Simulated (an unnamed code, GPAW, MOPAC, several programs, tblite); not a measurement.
**Many methods on one cell: PbFI (Janus 1T monolayer)**

PbFI as a Janus 1T monolayer, relaxed with r2SCAN in the unnamed code, was computed with several methods. In-plane lattice: a = 4.220 Å, b = 4.220 Å, γ = 120.0°; thickness between the outer nuclei 2.76 Å. Around Pb lie 3 F at 2.53 Å and 3 I at 3.20 Å; around F lie 3 Pb at 2.53 Å; around I lie 3 Pb at 3.20 Å. (Calculated; spin-unpolarised; the phase may be known or hypothetical.)

```xyz
3
Lattice="4.2198 0.0000 0.0000 -2.1099 3.6545 0.0000 0.0000 0.0000 29.6057" Properties=species:S:1:pos:R:3 pbc="T T F"
Pb    0.0000    0.0000    9.4602
F     0.0000    2.4363   10.1476
I     2.1099    1.2182    7.3922
```
The sheet repeats along a and b alone.

Gaps and times are for a single point on this cell. Times are rough, from shared hosts (Arm Neoverse V2), and each method has its own mesh and cell size. PM6 (MOPAC), PM7 (MOPAC), GFN1-xTB (tblite), GFN2-xTB (tblite) treat a cluster of cells at its zone centre, which samples few k points: where these miss a band edge, the gap comes out too large for that reason alone. Gaps from k meshes are read at a limited set of points (mesh, symmetry points, PBE's band edges), so each method's own least gap may be somewhat smaller. xTB and the PM methods were fitted mostly to molecules, and can miss a solid's gap by electronvolts. Minimal bases can be far off for gaps. GLLB-SC's gap includes the derivative discontinuity. d marks a direct gap, i an indirect one (no mark: not told apart).

| method | kind | gap (eV) | atoms computed | processor time |
| --- | --- | --- | --- | --- |
| PM7 (MOPAC) | semi-empirical | 7.08 | 27 | – |
| PM6 (MOPAC) | semi-empirical | 6.13 | 27 | – |
| GFN1-xTB (tblite) | tight binding | 4.53 | 27 | – |
| GFN2-xTB (tblite) | tight binding | 4.79 | 27 | – |
| light PBE (260 eV and a coarse mesh) | light plane-wave | 3.02 d | 3 | 5.4 s |
| PBE/single zeta (GPAW) | small basis | 2.99 d | 3 | – |
| PBE | semilocal | 3.02 d | 3 | 27 s |
| GLLB-SC (GPAW) | model potential | 5.16 | 3 | – |
| r2SCAN | semilocal | 3.47 d | 3 | 66 s |

Against r2SCAN (3.47 eV) and with closed or daggered gaps left aside, the nearest gap at the points sampled is that of light PBE (260 eV and a coarse mesh) (-0.45 eV) and the farthest that of PM7 (MOPAC) (+3.61 eV). r2SCAN is only a yardstick of convenience: semilocal gaps usually lie below measured ones, which GLLB-SC and hybrids aim to mend.

Spin-orbit coupling is left out; in compounds of Pb, Bi, Tl or Hg it can lower a gap by up to about 1 eV, split its edges or invert the bands.
